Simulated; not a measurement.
## 5 guesses for Hf2Ge3 and where they end

All numbers below come from DFT PBE, scalar-relativistic, plane waves, PAW. All cells share a 420 eV cutoff and Γ-centred k meshes spaced at most about 0.3 Å⁻¹ (about 0.25 or finer for metals, 2π included). No spin polarisation in the final relaxations.

Each guess was relaxed in cell and atoms at zero pressure, within the symmetry of its start. Temperature and zero-point effects are left out. Coordination counts Ge atoms around Hf (those within 1.25 times the shortest such distance or 1.15 times the sum of covalent radii; the shortest distance is added where it is long for a bond; a slash parts the counts of unlike sites).

```
guess    made from  start group  V start (Å³/atom)  end group  V end (Å³/atom)  coordination at the end  gap on mesh (eV)  E over the lowest end (meV/atom)
    1   Mg3P2 type        Pn-3m               22.1          ?                ?                        ?                 ?                                 ?
    2  random cell        Pm-3m               31.2      Pm-3m             25.3       Hf 6/12 from 3.6 Å                 0                               856
    3   Nd2O3 type         P321               17.7     P6/mmm             25.5                     Hf 6                 0                                 0
    4  random cell       P6/mmm               19.4     P6/mmm             27.3                     Hf 6                 0                               837
    5  Al3Pd2 type        P-3m1               20.2      P-3m1             21.3                     Hf 8                 0                                37
```

Guess 1 as it starts:

```
Hf Ge
1.0
     6.04878    0.00000    0.00000
     0.00000    6.04878    0.00000
     0.00000    0.00000    6.04878
Hf Ge
4 6
Cartesian
  1.5122 1.5122 1.5122
  1.5122 4.5366 4.5366
  4.5366 4.5366 1.5122
  4.5366 1.5122 4.5366
  0.0000 3.0244 3.0244
  0.0000 3.0244 0.0000
  3.0244 0.0000 3.0244
  0.0000 0.0000 3.0244
  3.0244 0.0000 0.0000
  3.0244 3.0244 0.0000
```

Problem. Predict the end of this guess and its energy over the lowest end.

Solution. It ends in space group Pn-3m (No. 224), with a = 6.283 Å, 24.8 Å³/atom and no gap; its coordination is Hf 6. It lies 0.39 eV/atom over the lowest end, above guess 5 and below guess 4. Counting Ge atoms around Hf, this end and the lowest (guess 3) both have Hf 6.

Space group Pn-3m:1 (No. 224). a = 6.283 Å, b = 6.283 Å, c = 6.283 Å, α = 90.00°, β = 90.00°, γ = 90.00°
| atom | site | symmetry | x | y | z |
| --- | --- | --- | --- | --- | --- |
| Hf | 4b | .-3m | 0.2500 | 0.2500 | 0.2500 |
| Ge | 6d | -42.m | 0.0000 | 0.5000 | 0.5000 |

Energies over the elements count from the elements' standard structures at the same level, with no fitted energy shifts.

Problem. Is the lowest end bound against the elements?

Solution. Yes: its formation energy is −0.16 eV/atom. Whether it is stable depends on the other phases of the system, which aren't compared here.

These runs have no spin–orbit coupling, which can matter for Hf. Cells relaxed within their symmetry can be saddle points. A lower structure may well exist outside this small set. Some candidate types were left out of the draw beforehand, so a known form may be missing.

Cost: 4 of the runs behind this (PBE cell relaxation; inputs of 5 atoms) took 69 s to 4.8 min of wall time each, on one thread of Intel Xeon at 2.7 GHz. Launch command: `dft run input.yaml --threads 1 --pin off --max-ram 2560MiB --backend cpu --events-out ev --progress --plain --runs-dir out`. The hosts were shared with other jobs. The program was a development build.
